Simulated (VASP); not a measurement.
ZnCdSe2, 4 atoms in the cell. It takes space group P-4m2 (No. 115, tetragonal). The conventional cell has a = 4.002 Å, b = 4.002 Å, c = 5.660 Å, α = 90.00°, β = 90.00°, γ = 90.00°. Around Zn (site symmetry -4m2) lie 4 Se at 2.45 Å. Around Se (site symmetry 2mm) lie 2 Zn at 2.45 Å and 2 Cd at 2.45 Å. Cd (site symmetry -4m2) has 4 Se at 2.45 Å as nearest neighbours. The cell was built by a generator and needn't be a form met in nature.

```yaml
Program: VASP 6.6.1
Task: relaxation of cell and atoms
Functional: PBE
Potentials_or_basis: VASP PAW PBE potentials, release 64 (Zn, Se, Cd)
Cutoff: 600 eV
k_mesh: 6 × 6 × 4
Occupations: fermi-dirac, width 0.02 eV
Spin: no spin polarisation
Dipole_correction: no
Further_INCAR_settings: ALGO = Normal; EDIFF = 1e-06; IBRION = 2; EDIFFG = -0.005; NSW = 80; ISIF = 3
```

Potentials or basis: VASP PAW PBE potentials, release 64 (Zn, Se, Cd).

The run is started by

```bash
$ cat potpaw_PBE.64/Zn/POTCAR potpaw_PBE.64/Se/POTCAR potpaw_PBE.64/Cd/POTCAR > POTCAR
$ mpirun -np 1 vasp_std > vasp.out
```

Hardware: 1 thread of Intel(R) Xeon(R) Platinum 8488C (Sapphire Rapids), with other jobs on the host.

Question: Estimate the wall time of this run.

Answer: Wall time 4.3 min on 1 thread of Intel(R) Xeon(R) Platinum 8488C (Sapphire Rapids) (shared host), peak memory 0.27 GiB. Counts: scf iterations 79, k points 30, ion steps 11.
